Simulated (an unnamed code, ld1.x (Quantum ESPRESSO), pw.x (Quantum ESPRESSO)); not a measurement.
# Equation-of-state test of one TM potential (niobium (Nb))

```json
{
 "Element": "niobium",
 "Generator": "ld1.x (Quantum ESPRESSO) 7.5",
 "Type": "norm-conserving Troullier–Martins (Kleinman–Bylander form)",
 "Functional": "PBE",
 "Relativity": "scalar-relativistic",
 "Frozen core": "[Kr]",
 "Valence charge": "5",
 "Reference configuration": "4d4 5s1 5p0",
 "Partial waves": "5p (bound, empty): rc 3.65 bohr; 4d (bound): rc 1.80 bohr; 4f channel at 0.25 Ry: rc 3.55 bohr; 5s (bound): rc 3.00 bohr",
 "Local potential": "the s channel",
 "Core correction": "a·sin(br)/r model core inside 1.60 bohr"
}
```

Crystal test: diamond Nb in pw.x 7.5, no spin, 8³ k-points, Fermi–Dirac smearing 0.01 Ry, cutoffs 55/220 Ry. The reference is all-electron LAPW (unnamed code) with the same functional, mesh and smearing; V0 and B0 come from Birch–Murnaghan fits to the pressures at five volumes. Errors are pseudo minus all-electron; Δ is the rms difference of the E(V) curves that follow from these fits, minima aligned, over ±6 % about the mean V0. Mesh and smearing are coarse, so the numbers serve the comparison and aren't converged zero-temperature values; the lattice is a test structure that the element need not adopt.

All-electron: a0 = 5.922 Å (V0 = 25.96 Å³/atom), B0 = 64.5 GPa.

Q: How far does the potential miss the all-electron equation of state?

A: mean pressure error (GPa): -1.63; a0 (Å): 5.867; a0 error (%): -0.94; B0 error (%): -10.0; Δ (meV/atom): 10.0. The largest radius (3.65 bohr) exceeds half the bond length (2.42 bohr), so the spheres overlap, which is one possible source of error among others. This is a poor potential for the solid. Atomic configuration tests: 1 of 7 tests not solved or not reliable.

```tsv
V (Å³/atom)	P all-electron (GPa)	P pseudo (GPa)
24.643	3.74	1.45
25.291	1.78	-0.11
25.940	0.06	-1.52
26.588	-1.47	-2.77
27.237	-2.80	-3.88
```

Q: At the middle volume, how do free energy and pressure move when the wave cutoff is lowered (ecutrho kept at four times it)?

A:

```
cutoff (Ry)  shift of F (meV/atom)  shift of P (GPa)
         25                +1167.2            -25.29
         33                 +156.7             -5.40
         44                   +5.0             -0.41
```

The run at the middle volume (29 k-points, 15 iterations) took about 22 s on one core of a shared host (Neoverse-V1, 32 threads, 247 GiB, load 24).
